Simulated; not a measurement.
An input:

```yaml
crystal:
  lattice:
    - [2.4983349862, 0.0, 0.0]
    - [-1.2491674931, 2.1636215652, 0.0]
    - [0.0, 0.0, 4.0279840667]
  atoms:
    - { symbol: Co, position: [0.3333333333, 0.6666666667, 0.25], spin: 1.677 }
    - { symbol: Co, position: [0.6666666667, 0.3333333333, 0.75], spin: 1.677 }
hamiltonian:
  xc: blyp
  pseudopotentials:
    kind: paw
    paw:
      Co: "pseudopotentials/Co.paw"
basis:
  ecutwfc: 420
  fft_grid_basis: typed
kpoints:
  mp_grid: { grid: [23, 23, 13], shift: [0, 0, 0] }
magnetization:
  spin_polarized: true
scf:
  occupations: { method: fermi_dirac, width: 0.05 }
output:
  stress: true
```

Output

```
Engine: dft, aarch64-unknown-linux-gnu
Pseudopotentials: kind: paw
Pseudopotential: Co, paw, valence charge 17, recommended cutoff 420 eV (normal) 
Functional definition: BLYP
  parameter beta = 0.0042
  parameter a = 0.04918
  parameter b = 0.132
  parameter c = 0.2533
  parameter d = 0.349
  exchange = b88_x(beta = beta)
  correlation = lyp_c(a = a, b = b, c = c, d = d)
Crystal: 2 atoms, lattice volume = 21.773 Å³
Basis set: ecut = 420 eV, 403 PW (Γ), exchange–correlation on 36×36×54 points (8 copies of the dense FFT grid, shifted against one another)
Bands: 23, of which v1, the nominal top of the filled ones, is band 17 counted from 1 (16 counted from 0)
Symmetry: 24 space group operations
Space group: P63/mmc (ITA 194), of the structure as read, at distance tolerance 2.8e-5 Å
Magnetic group: BNS 194.263 (UNI 1493), of the structure as read, at distance tolerance 2.8e-5 Å
k-points: 392 of 6877
Non-local potential: Co, projectors of the file, l = 0: 3, l = 1: 2, l = 2: 3, l = 3: 1
PAW form: soft (Blöchl's): semilocal exchange-correlation on the pseudo side does not see the compensation charge
PAW frozen core: Co, regenerated for the run's functional, and the local potential with it (the file was generated under x = pbe(κ = 0.804, μ = 0.2195149727645171), c = pbe(β = 0.06672455060314922))
PAW one-centre angular grid: Co, 590 points (default); XC on 64 Gauss nodes
Initial density: superposition of atomic densities (chi_scale 0.1, normalization cell)
Starting moments: Σ|m| = 3.354 μB on 2 of 2 sites
Initial wavefunctions: pseudopotential atomic-orbital guess
Functional: x = b88, c = lyp
SCF iter   1: F=—  HF=-10267.227263 eV  |F-HF|=—  |Δ(HF+E_count)|=         —  Δρ=9.98e-2 (↑1.03e-2 ↓9.98e-2)  dr2=1.47e0  dr2_m=4.12e-1  M=3.346 μB ∫|m|=3.497 μB  β_m=0.30  ethr=3.10e-3  ⟨swp⟩=5.6  Hψ=68579  notcnv=0
Mixer restart at iter 1: flushing history
SCF iter   2: F=—  HF=-10266.944449 eV  |F-HF|=—  |Δ(HF+E_count)|=   2.83e-1  Δρ=4.58e-2 (↑3.11e-2 ↓4.58e-2)  dr2=5.81e-2  dr2_m=2.89e-1  M=3.366 μB ∫|m|=3.555 μB  β_m=0.40  ethr=3.10e-3  ⟨swp⟩=2.5  Hψ=32291  notcnv=0  defer=359
SCF iter   3: F=—  HF=-10267.789358 eV  |F-HF|=—  |Δ(HF+E_count)|=   8.45e-1  Δρ=2.13e-2 (↑2.13e-2 ↓1.33e-2)  dr2=8.15e-3  dr2_m=5.87e-2  M=3.294 μB ∫|m|=3.526 μB  β_m=0.56  ethr=1.71e-4  ⟨swp⟩=2.1  Hψ=29031  notcnv=0  defer=359
SCF iter   4: F=—  HF=-10268.373019 eV  |F-HF|=—  |Δ(HF+E_count)|=   5.84e-1  Δρ=1.38e-2 (↑1.38e-2 ↓9.79e-3)  dr2=7.14e-2  dr2_m=1.64e-3  M=3.205 μB ∫|m|=3.478 μB  β_m=0.78  ethr=2.40e-5  ⟨swp⟩=2.0  Hψ=36199  notcnv=0  defer=352
SCF iter   5: F=—  HF=-10268.500371 eV  |F-HF|=—  |Δ(HF+E_count)|=   1.27e-1  Δρ=3.11e-3 (↑3.11e-3 ↓1.95e-3)  dr2=4.47e-4  dr2_m=1.22e-3  M=3.163 μB ∫|m|=3.451 μB  β_m=0.89  ethr=2.40e-5  ⟨swp⟩=2.0  Hψ=36993  notcnv=0  defer=306
SCF iter   6: F=—  HF=-10268.504539 eV  |F-HF|=—  |Δ(HF+E_count)|=   4.17e-3  Δρ=2.07e-3 (↑2.07e-3 ↓1.95e-3)  dr2=2.03e-3  dr2_m=3.16e-6  M=3.153 μB ∫|m|=3.448 μB  β_m=0.89  ethr=1.32e-6  ⟨swp⟩=2.1  Hψ=38999  notcnv=0  defer=260
SCF iter   7: F=—  HF=-10268.504707 eV  |F-HF|=—  |Δ(HF+E_count)|=   1.69e-4  Δρ=2.73e-4 (↑8.97e-5 ↓2.73e-4)  dr2=6.17e-6  dr2_m=6.13e-6  M=3.156 μB ∫|m|=3.450 μB  β_m=0.95  ethr=1.32e-6  ⟨swp⟩=2.0  Hψ=33005  notcnv=0  defer=257
SCF iter   8: F=—  HF=-10268.504709 eV  |F-HF|=—  |Δ(HF+E_count)|=   2.29e-6  Δρ=4.81e-5 (↑1.05e-5 ↓4.81e-5)  dr2=3.74e-7  dr2_m=1.08e-7  M=3.156 μB ∫|m|=3.449 μB  β_m=0.97  ethr=1.81e-8  ⟨swp⟩=2.1  Hψ=24222  notcnv=0  defer=255
SCF iter   9: F=—  HF=-10268.504710 eV  |F-HF|=—  |Δ(HF+E_count)|=   1.38e-7  Δρ=2.37e-6 (↑2.37e-6 ↓2.06e-6)  dr2=2.59e-9  dr2_m=6.83e-11  M=3.156 μB ∫|m|=3.449 μB  β_m=0.91  ethr=1.10e-9  ⟨swp⟩=2.0  Hψ=24750  notcnv=0  defer=255
SCF iter  10: F=-10268.504710 eV  HF=-10268.504710 eV  |F-HF|=8.55e-11  |Δ(HF+E_count)|=   1.58e-9  Δρ=6.53e-7 (↑6.53e-7 ↓4.95e-7)  dr2=8.34e-11  dr2_m=2.62e-12  M=3.156 μB ∫|m|=3.449 μB  ethr=7.61e-12  ⟨swp⟩=1.0  Hψ=52470  notcnv=0
SCF 1 converged in 10 iterations: F = -10268.504710 eV  dr2 = 8.34e-11
SCF converged after 10 iterations
Magnetization: 3.1557 μB (18.5779 up, 15.4221 down)
Absolute magnetization: 3.4504 μB (∫|ρ↑−ρ↓|, with the PAW one-centre terms)
Spin contamination: 0.0502 ħ² per cell (⟨S²⟩ above its minimum at these occupations)
Per-site moments (μB) at R_I (Å): [(1.6457188567513192, 1.0218619268809586), (1.6457188567513186, 1.0218619268809586)]
Free energy (F): -10268.504710 eV
Harris-Foulkes:  -10268.504710 eV  (|F-HF|=8.55e-11)
Internal energy: -10268.490355 eV  (E = F + TS)
E sigma→0 (E₀):  -10268.497532 eV
Entropy (-TS):   -0.014354 eV (-7.177 meV/atom)
Fermi energy:    19.046179 eV
--- Per-component energies (eV) ---
  E_band       = -472.140329
  E_kinetic    = 908.819285
  E_local      = -5684.573901  (includes V_loc(G=0)·N_el)
  E_nonlocal   = 908.206086
  E_hartree    = 2390.210733
  E_xc         = -314.899960
  E_vxc        = -405.029818  (∫ρ·V_xc dr)
  E_paw        = -3053.389040  (= ΣΔE_a)
  E_vpaw       = -979.984403  (= ΣTr[D̂ρ^β])
  E_aug_tail   = 0.000136  (compensation charges beyond the density's cutoff)
  E_ewald      = -5422.877875
  E_core_change = 0.014181  (= ΣΔE_core)
  E_smearing   = -0.014354  (= −TS)
  E_closure    = 0.000000  (closes the sum)
  Σ components = -10268.504710   (vs F -10268.504710, Δ=0.00e0)
--- Stress (GPa, compression-positive) ---
        8.236492       0.000000      -0.000000
        0.000000       8.236492      -0.000000
       -0.000000      -0.000000       8.885388
  P = ⅓ Tr σ = 8.4528 GPa (84.528 kbar)
```

The BLYP equation of state behind this (2 atoms in its input) took 13 s of wall time on 4 threads (processor not recorded). The program was a development build.
